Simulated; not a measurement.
All numbers below come from DFT PBE, scalar-relativistic, plane waves, PAW. Settings: cutoff 420 eV, Γ-centred meshes spaced at most about 0.3 Å⁻¹, and about 0.25 Å⁻¹ or finer for metals (2π included), Gaussian smearing. No spin polarisation.

Temperature and zero-point effects are left out.

Compare these two cells of WBr4Cl2, each relaxed at this level.

A.

```xyz
7
Lattice="5.3578 -6.1883 0.0000 5.3578 6.1883 0.0000 0.0000 0.0000 3.5764" Properties=species:S:1:pos:R:3 pbc="T T T"
W     0.0000    0.0000    0.0000
Br    1.8589    0.0000    1.7882
Br    5.3578    3.7473    0.0000
Br    8.8567    0.0000    1.7882
Br    5.3578   -3.7473    0.0000
Cl    2.6789    3.0941    0.0000
Cl    2.6789   -3.0941    0.0000
```

B.

```xyz
7
Lattice="-3.6201 3.6201 6.3561 3.6201 -3.6201 6.3561 3.6201 3.6201 -6.3561" Properties=species:S:1:pos:R:3 pbc="T T T"
W     0.0000    0.0000    0.0000
Br    1.3067    1.3067    1.3860
Br   -2.3134    2.3134    4.9700
Br    2.3134    2.3134    7.7421
Br    2.3134   -2.3134    4.9700
Cl    0.0000    3.6201    3.1780
Cl    3.6201    0.0000    3.1780
```

**Question.** Which is lower in energy, and by how much?

**Answer.** B is lower, by 67 meV/atom. A has space group Cmmm (No. 65), 33.9 Å³/atom and no gap on its mesh; B has space group I-42m (No. 121), 47.6 Å³/atom and a gap of 0.45 eV. Counting Br or Cl atoms around W (for each partner element, those within 1.25 times its shortest distance or 1.15 times the sum of covalent radii, where it is the nearest in units of that sum or under 1.3), A has W 6 and B has W 4. In A, around W lie 6 Br at 2.44–2.58 Å; Br on a site of symmetry 2mm is surrounded by 2 W at 2.58 Å; around Cl lie 2 Br at 2.76 Å; 1 more site not described. In B, W has 4 Br at 2.31 Å; Br has 1 W at 2.31 Å and 2 Cl at 3.20 Å; Cl has 4 Br at 3.20 Å (long contacts). Both come from invented guesses. The lowest form computed isn't among them: it has space group P1 (No. 1), 38.0 Å³/atom and lies 0.39 eV/atom below the best shown.

No dispersion correction is applied, so the spacing and binding between layers, chains or molecules are poorly described (I-42m), and this can change margins and order among such cells. These runs have no spin–orbit coupling, which can matter for W. Kohn–Sham gaps at this level usually fall short of measured ones. The zero gap of Cmmm may come from the functional, which often closes small gaps. Cells relaxed within their symmetry can be saddle points. Some types were kept out of the candidates beforehand, so the set may lack a known form.
